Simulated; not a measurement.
Theory: DFT PBE, scalar-relativistic, plane waves, PAW. Settings: cutoff 420 eV, Γ-centred meshes spaced at most about 0.3 Å⁻¹, and about 0.25 Å⁻¹ or finer for metals (2π included), Gaussian smearing. No spin polarisation.

Each guess is relaxed in cell and atoms at zero pressure, on a coarse mesh first where it starts far from rest and then on a converged one. The steps can't lower the symmetry of the start, but it can rise. Energies are static (0 K, no zero-point motion).

Two unrelaxed guesses for Sc4InSb:

A.

```
Sc In Sb
1.0
     4.38625    0.00000    0.00000
     0.00000    4.38625    0.00000
     0.00000    0.00000    6.33144
Sc In Sb
4 1 1
Direct
  0.50000 0.00000 0.26574
  0.50000 0.00000 0.73426
  0.00000 0.50000 0.73426
  0.00000 0.50000 0.26574
  0.00000 0.00000 0.50000
  0.50000 0.50000 0.00000
```

B.

```
Sc In Sb
1.0
     0.00000    3.88739    3.88739
     3.88739    0.00000    3.88739
     3.88739    3.88739    0.00000
Sc In Sb
4 1 1
Direct
  0.87276 0.37575 0.37575
  0.37575 0.37575 0.37575
  0.37575 0.87276 0.37575
  0.37575 0.37575 0.87276
  0.00000 0.00000 0.00000
  0.75000 0.75000 0.75000
```

Question: Do they relax into the same structure? If not, which is lower?

Answer: No. A ends lower, by 260 meV/atom. A: P4/mmm at 20.3 Å³/atom → P4/mmm at 26.6 Å³/atom; B: F-43m at 19.6 Å³/atom → F-43m at 24.2 Å³/atom. Counting In or Sc atoms around Sb (for each partner element, those within 1.25 times its shortest distance or 1.15 times the sum of covalent radii, where it is the nearest in units of that sum or under 1.3; a plus sign parts groups by distance over the sum of covalent radii), the end of A has Sb 8 and the end of B has Sb 12+4. End of A. Conventional cell: a = 4.846 Å, c = 6.804 Å. Sc is surrounded by 2 In at 2.95 Å, 2 Sb at 2.97 Å and 6 Sc at 3.36–3.45 Å; In is surrounded by 8 Sc at 2.95 Å; Sb is surrounded by 8 Sc at 2.97 Å. End of B. Conventional cell: a = 8.346 Å. Around Sc lie 6 Sc at 2.95 Å, 3 In at 3.46 Å and 3 Sb at 3.46 Å; In has 12 Sc at 3.46 Å and 4 Sb at 3.61 Å; Sb has 12 Sc at 3.46 Å and 4 In at 3.61 Å.

Ends held by symmetry can be saddle points. Spin–orbit coupling, which can matter for Sb, is left out.
